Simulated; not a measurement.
The elements of this relaxed trial crystal are hidden behind letters.

```
lattice vectors (Å)
   4.7694    0.0000    0.0000
   0.0000    4.7694    0.0000
   0.0000    0.0000    4.7694
fractional positions
X 0.5000 0.0000 0.5000
X 0.5000 0.5000 0.0000
X 0.0000 0.5000 0.5000
Z 0.0000 0.0000 0.0000
Q 0.7629 0.2371 0.2371
Q 0.7629 0.7629 0.7629
Q 0.2371 0.2371 0.7629
Q 0.2371 0.7629 0.2371
```

Theory: DFT PBE, scalar-relativistic, plane waves, PAW. Settings of the last relaxation (8-atom cell): 420 eV, 6×6×6 k points, Gaussian smearing of 0.02 eV, no spin polarisation.

| Property | Result |
| --- | --- |
| Space group | P-43m (No. 215) |
| Conventional cell | a = 4.769 Å |
| Volume per atom | 13.56 Å³ |
| Density | 3.33 g/cm³ |
| Formation energy | −1.464 eV/atom |
| Gap on the 6×6×6 mesh of the 8-atom cell | 2.45 eV |

Energies are uncorrected and count from the elements' standard states at the same level.

Task: X is a d-block element of period 4, Z is a p-block element of period 3 and Q is a p-block element of period 2. Which elements are they?

Result: X = Sc, Z = Al, Q = N, so the formula is Sc3AlN4. Density times volume gives a mean mass of 3.33 × 13.56/1.6605 = 27.2 u per atom, and this set has 27.2 u. Sc is surrounded by 4 N at 2.10 Å; around Al lie 4 N at 1.96 Å; around N lie 1 Al at 1.96 Å and 3 Sc at 2.10 Å. Other sets within the hints have nearly the same mass, so mass alone doesn't settle it; this one was computed.

Kohn–Sham gaps at this level usually fall short of measured ones. A structure relaxed within its symmetry needn't be a true minimum. Another cell of Sc3AlN4 relaxed alike, in Cmmm, lies 173 meV/atom lower, so this cell isn't the stable form at this level.

Wall time of the runs with 8 atoms in the input, where recorded: PBE single point, 2 s; PBE cell relaxation (3 runs), 9.8 to 50 s each. They ran on one thread of Intel Xeon 6975P-C (Granite Rapids). Launch command: `dft run input.yaml --threads 1 --pin off --max-ram 2560MiB --backend cpu --events-out ev --progress --plain --runs-dir out`. This isn't a like-for-like benchmark. The hosts were shared, so the times are rough. The program was a development build.
